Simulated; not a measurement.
VPdCl4 (I-42m) at 2 levels of theory

One geometry, relaxed with PBE; plane waves with PAW potentials, scalar-relativistic. Collinear spin, ending at 1.0 μB a primitive cell. Gaps are the least over mesh and band path; pressure is positive in compression.

Space group I-42m (No. 121). a = 5.567 Å, b = 5.567 Å, c = 11.593 Å, α = 90.00°, β = 90.00°, γ = 90.00°
| atom | site | symmetry | x | y | z |
| --- | --- | --- | --- | --- | --- |
| V | 2a | -42m | 0.0000 | 0.0000 | 0.0000 |
| Pd | 2b | -42m | 0.5000 | 0.5000 | 0.0000 |
| Cl | 8i | ..m | 0.2714 | 0.2714 | 0.3908 |

```csv
level,cutoff (eV),k mesh,gap (eV),pressure (GPa),largest moment (μB)
PBE,420,8×8×8,0,0.0,1.24
```

What comes out on the same cell with r2SCAN?

```csv
level,cutoff (eV),k mesh,gap (eV),pressure (GPa),largest moment (μB)
r2SCAN,500,8×8×8,0,0.4,1.54
```

The state reached may not be the lowest one. The cell holds layers, chains or molecules and no dispersion correction was added, so their binding is poorly described.

The cell was found from a structure generator's guess, not taken from experiment.

Run times: 4 of the runs behind this (inputs of 6 atoms) took 2.3 to 15 min of wall time each, on one thread of Arm Neoverse V1. Among them: PBE cell relaxation (2 runs), 2.3 to 3.9 min each; r2SCAN single point, 15 min. This isn't a like-for-like benchmark. The hosts were shared, so the times are rough. The program was a development build.
